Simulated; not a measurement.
Level of theory: DFT PBE, scalar-relativistic, plane waves, PAW. Settings: cutoff 420 eV, Γ-centred meshes spaced at most about 0.3 Å⁻¹ (2π included), Gaussian smearing. No spin polarisation.

All energies are static (0 K, no zero-point motion).

Two forms of Be₂CdS₃ were relaxed alike.

A.

```yaml
crystal:
  lattice:
    - [-1.80789, 5.50375, 2.64935]
    - [1.80789, -5.50375, 2.64935]
    - [1.80789, 5.50375, -2.64935]
  atoms:
    - { symbol: Be, position: [0.67372, 0.00157, 0.67215] }
    - { symbol: Be, position: [0.32942, 0.00157, 0.32785] }
    - { symbol: Cd, position: [0.00901, 0.00901, 0.00000] }
    - { symbol: S, position: [0.09134, 0.28107, 0.81027] }
    - { symbol: S, position: [0.47079, 0.28107, 0.18973] }
    - { symbol: S, position: [0.67571, 0.17571, 0.50000] }
```

B.

```yaml
crystal:
  lattice:
    - [1.80771, -9.76640, 0.00000]
    - [1.80771, 9.76640, 0.00000]
    - [0.00000, 0.00000, 6.13201]
  atoms:
    - { symbol: Be, position: [0.22075, 0.77925, 0.05469] }
    - { symbol: Be, position: [0.44255, 0.55745, 0.44900] }
    - { symbol: Be, position: [0.77925, 0.22075, 0.55469] }
    - { symbol: Be, position: [0.55745, 0.44255, 0.94900] }
    - { symbol: Cd, position: [0.88989, 0.11011, 0.94765] }
    - { symbol: Cd, position: [0.11011, 0.88989, 0.44765] }
    - { symbol: S, position: [0.88838, 0.11162, 0.52728] }
    - { symbol: S, position: [0.11162, 0.88838, 0.02728] }
    - { symbol: S, position: [0.24038, 0.75962, 0.41067] }
    - { symbol: S, position: [0.53791, 0.46209, 0.61077] }
    - { symbol: S, position: [0.75962, 0.24038, 0.91067] }
    - { symbol: S, position: [0.46209, 0.53791, 0.11077] }
```

Question: Which form is favoured at zero pressure, and by what margin per atom?

Answer: A is lower, by 44 meV/atom. A has Be and Cd ordered on zinc blende sites, space group Imm2 (No. 44), 17.6 Å³/atom and a gap of 2.68 eV on its mesh; B has space group Cmc2_1 (No. 36), 18.0 Å³/atom and a gap of 2.50 eV. In A, around Be lie 4 S at 2.11–2.16 Å; Cd is surrounded by 4 S at 2.53–2.54 Å; around S on a site of symmetry m lie 3 Be at 2.12–2.16 Å and 1 Cd at 2.54 Å; 1 more site not described. In B, Be on its first site has 4 S at 2.14–2.22 Å; around Cd lie 4 S at 2.50–2.58 Å; S on its first site has 3 Be at 2.14–2.15 Å and 1 Cd at 2.58 Å; 3 more sites not described. Origin: A, invented; B, invented, then shaken at random and relaxed again. The lowest form computed isn't among them: it has Be and Cd ordered on wurtzite sites, space group Cmc2_1 (No. 36), 17.5 Å³/atom and lies 21 meV/atom below the best shown.

Kohn–Sham gaps at this level usually fall short of measured ones. Cells relaxed within their symmetry can be saddle points. Some structure types and database cells were kept out of the candidates from the start, so a known form may be missing.
